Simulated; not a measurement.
**A Ga vacancy in zincblende GaP, 63 atoms, charge 0**

All numbers come from an electronic-structure code (PAW, plane waves, no spin–orbit coupling) at the single k point (¼, ¼, ¼) without its symmetry partners. The atoms were relaxed with PBEsol in a fixed cell; other functionals are single points on those atoms unless said otherwise. The valence top and gap of the host come from its small cell on a dense mesh, with the band extrema sought between the mesh points, lined up by the mean potential, PBEsol gap 1.45 eV, r²SCAN gap 1.83 eV.

Cell: a = 10.877 Å, b = 10.877 Å, c = 10.877 Å, α = 90.00°, β = 90.00°, γ = 90.00°.

Nearest atoms after relaxation, from the placed atom (for vacancies from the middle of the vacant sites): P at 1.96 Å, P at 2.20 Å, P at 2.20 Å, P at 2.23 Å.

Chemical potentials μ are those of reference phases of the elements at zero temperature by the same functional (the usual solids, diamond for C, grey Sn, and the molecules H2, N2, O2, F2, Cl2, Br2 and S8).

```tsv
functional	E(defect) − E(host) − Σ nμ + q·E_VBM (eV)	monopole (eV)	alignment (eV)	formation energy at E_F = VBM (eV)	moment (μB)	wall time, shared host
PBEsol	4.29	0.00	0.00	4.29	1.0	25 s on NVIDIA H100 (relaxation)
```

Task: Estimate the formation energy and moment that r²SCAN gives on these atoms.

Result: 4.83 eV at E_F = VBM, moment 1.0 μB.

r²SCAN one-electron levels near the gap (the ten most localised at most), from the host's valence top:

```
level (eV)  spin  filling  atoms sharing it  element of the atom with most weight
     -0.18    up     1.00              35.6                                spread
     -0.05    up     0.00              15.8                                     P
      0.05  down     0.00              15.5                                     P
      0.24  down     0.00               9.3                                     P
```

All elements are taken at their own reference at once; growth conditions shift these energies, within the limits that competing phases set.

One k point and a cell of this size can leave errors of several tenths of an eV in such numbers.
